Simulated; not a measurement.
SrZrO3, cubic perovskite, relaxed with r2SCAN. It is cubic, Pm-3m (No. 221); conventional cell a = 4.148 Å, 14.27 Å³ an atom. Around Sr lie 12 O at 2.93 Å; around Zr lie 6 O at 2.07 Å; around O lie 2 Zr at 2.07 Å and 4 Sr at 2.93 Å.

The axes x, y and z are those of this cell:
```xyz
5
Lattice="4.1477 0.0000 0.0000 0.0000 4.1477 0.0000 0.0000 0.0000 4.1477" Properties=species:S:1:pos:R:3 pbc="T T T"
Sr    0.0000    0.0000    0.0000
Zr    2.0738    2.0738    2.0738
O     2.0738    2.0738    0.0000
O     2.0738    0.0000    2.0738
O     0.0000    2.0738    2.0738
```

Unstrained: PBE gives an indirect gap of 3.365 eV, from R to Γ; the least direct gap is 3.652 eV at Γ. With r2SCAN the valence top lies at R and the conduction bottom at Γ, 3.903 eV higher; the smallest vertical gap, at Γ, is 4.216 eV. The HSE06 gap is indirect, 4.861 eV (R to Γ), below the direct gap of 5.263 eV at Γ. Meshes: PBE 6×6×6, r2SCAN 6×6×6, HSE06 4×4×4. Strains are changes of length per length, and xy shears are angles. After each strain the atoms were relaxed again with r2SCAN within the symmetry that the strain leaves, so tilts or polar shifts that break it weren't tested; points keep the names that they have in the unstrained zone. Calculated for a static, non-magnetic cell.

Question: Estimate what uniaxial +1.5 % along x, other directions held does to the gap.

Answer: PBE: the gap goes from 3.365 to 3.295 eV (-0.070 eV). r2SCAN: the gap goes from 3.903 to 3.829 eV (-0.074 eV). HSE06: the gap goes from 4.861 to 4.789 eV (-0.072 eV). The r2SCAN energy rises by 3.3 meV an atom.

Question: Estimate what epitaxial +4.0 % in the xy plane, free normal strain -1.62 % does to the gap.

Answer: PBE: the gap goes from 3.365 to 3.076 eV (-0.289 eV). r2SCAN: the gap goes from 3.903 to 3.593 eV (-0.310 eV). HSE06: the gap goes from 4.861 to 4.559 eV (-0.302 eV). The r2SCAN energy rises by 48.4 meV an atom.

Question: One strain changed the r2SCAN stress by xx -8.39, yy -8.39, zz +0.03 GPa (compression positive) and the gap by -0.191 eV (PBE), -0.203 eV (r2SCAN), -0.199 eV (HSE06). Which kind of strain was it, and roughly how large?

Answer: Epitaxial +2.5 % in the xy plane, free normal strain -1.07 %. The pattern of the stress gives the kind; the size needs the stiffness, so it is an estimate.

Question: Estimate what xy shear, engineering strain (angle) -1.0 % does to the gap.

Answer: PBE: the gap goes from 3.365 to 3.326 eV (-0.039 eV). r2SCAN: the gap goes from 3.903 to 3.864 eV (-0.039 eV). HSE06: the gap goes from 4.861 to 4.820 eV (-0.041 eV). The r2SCAN energy rises by 0.4 meV an atom.

The meshes of the hybrids are coarse, so their gaps aren't converged to the digits shown.

Wall time of the runs with 5 atoms in the input: PBE single point (5 runs), 2.8 to 4.3 s each; r2SCAN single point (5 runs), 6 to 9.5 s each; HSE06 single point (5 runs), 49 to 61 s each. They ran on 2 threads of Arm Neoverse V1. Launch command: `dft run input.yaml --threads 2 --pin off --max-ram 2211MiB --backend cpu --events-out ev --progress --plain --runs-dir out`. This isn't a like-for-like benchmark. The hosts were shared, and the program was a development build.
